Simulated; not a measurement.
## 6 guesses for Be₃CdTe₄ and where they end

Level of theory: DFT PBE, scalar-relativistic, plane waves, PAW. All cells share a 420 eV cutoff and Γ-centred k meshes spaced about 0.3 Å⁻¹ or finer (0.25 for metals, 2π included). No spin polarisation in the final relaxations.

Each guess was relaxed in cell and atoms at zero pressure, within the symmetry of its start. Temperature and zero-point effects are left out. Coordination counts Te atoms around Be and Cd (those within 1.25 times the shortest such distance or 1.15 times the sum of covalent radii).

| guess | made from | start group | V start (Å³/atom) | end group | V end (Å³/atom) | coordination at the end | gap on mesh (eV) | E over the lowest end (meV/atom) |
| --- | --- | --- | --- | --- | --- | --- | --- | --- |
| 1 | Zn3CdSe4 type | P-43m | 24.6 | ? | ? | ? | ? | ? |
| 2 | a cell proposed by chemical analogy | P-4m2 | 23.1 | P-4m2 | 25.7 | Be 4, Cd 4 | 1.80 | 10 |
| 3 | Cu3SbS4 type | I-42m | 22.0 | I-42m | 25.6 | Be 4, Cd 4 | 2.06 | 8 |
| 4 | a cell proposed by chemical analogy | R3m | 23.1 | R3m | 25.7 | Be 4, Cd 4 | 1.31 | 38 |
| 5 | Al3GaN4 type | Pm | 18.6 | Pm | 25.8 | Be 4, Cd 4 | 1.57 | 31 |
| 6 | a cell proposed by chemical analogy | Pmn2_1 | 23.1 | Pmn2_1 | 25.6 | Be 4, Cd 4 | 1.80 | 0 |

Guess 1 as it starts:

```xyz
8
Lattice="5.8129 0.0000 0.0000 0.0000 5.8129 0.0000 0.0000 0.0000 5.8129" Properties=species:S:1:pos:R:3 pbc="T T T"
Be    0.0000    2.9065    2.9065
Be    2.9065    2.9065    0.0000
Be    2.9065    0.0000    2.9065
Cd    0.0000    0.0000    0.0000
Te    4.2928    4.2928    1.5201
Te    4.2928    1.5201    4.2928
Te    1.5201    4.2928    4.2928
Te    1.5201    1.5201    1.5201
```

Problem. Predict the end of this guess and its energy over the lowest end.

Solution. It ends in Be and Cd ordered on zinc blende sites, space group P-43m (No. 215), with a = 5.913 Å, 25.8 Å³/atom and a gap of 1.88 eV; its coordination is Be 4, Cd 4. It lies 33 meV/atom over the lowest end, within the noise of guess 5 and below guess 4. Counting Te atoms around Be and Cd, this end and the lowest (guess 6) both have Be 4, Cd 4.

```cif
data_structure
_symmetry_space_group_name_H-M 'P 1'
_symmetry_Int_Tables_number 1
_cell_length_a 5.9133
_cell_length_b 5.9133
_cell_length_c 5.9133
_cell_angle_alpha 90.000
_cell_angle_beta 90.000
_cell_angle_gamma 90.000
_cell_volume 206.77
loop_
_atom_site_label
_atom_site_type_symbol
_atom_site_fract_x
_atom_site_fract_y
_atom_site_fract_z
_atom_site_occupancy
Be1 Be 0.00000 0.50000 0.50000 1
Be2 Be 0.50000 0.50000 0.00000 1
Be3 Be 0.50000 0.00000 0.50000 1
Cd1 Cd 0.00000 0.00000 0.00000 1
Te1 Te 0.73086 0.73086 0.26914 1
Te2 Te 0.73086 0.26914 0.73086 1
Te3 Te 0.26914 0.73086 0.73086 1
Te4 Te 0.26914 0.26914 0.26914 1
```

Energies over the elements count from the elements' standard structures at the same level, with no fitted energy shifts.

Problem. Is the lowest end bound against the elements?

Solution. Yes: its formation energy is −0.352 eV/atom. Whether it is stable depends on the other phases of the system, which aren't compared here.

These runs have no spin–orbit coupling, which can matter for Te. Kohn–Sham gaps at this level usually fall short of measured ones. The missing spin–orbit coupling can work the other way here. The reference form of Te is held partly by dispersion forces, which this level lacks. With atoms moved at random, Pmn2_1, I-42m and P-4m2 came back. Without a clear test, and held by symmetry: Pm, P-43m and R3m. A lower structure may well exist outside this small set. Some types were kept out of the candidates beforehand, so the set may lack a known form.

Time and hardware: 12 of the runs behind this (PBE cell relaxation; inputs of 8 to 16 atoms) needed 38 s to 14 min of wall time each (median 2.4 min), on one thread of Intel Xeon at 2.7 GHz. Launch command: `dft run input.yaml --threads 1 --pin off --max-ram 2560MiB --backend cpu --events-out ev --progress --plain --runs-dir out`. The hosts were shared, and the program was a development build.
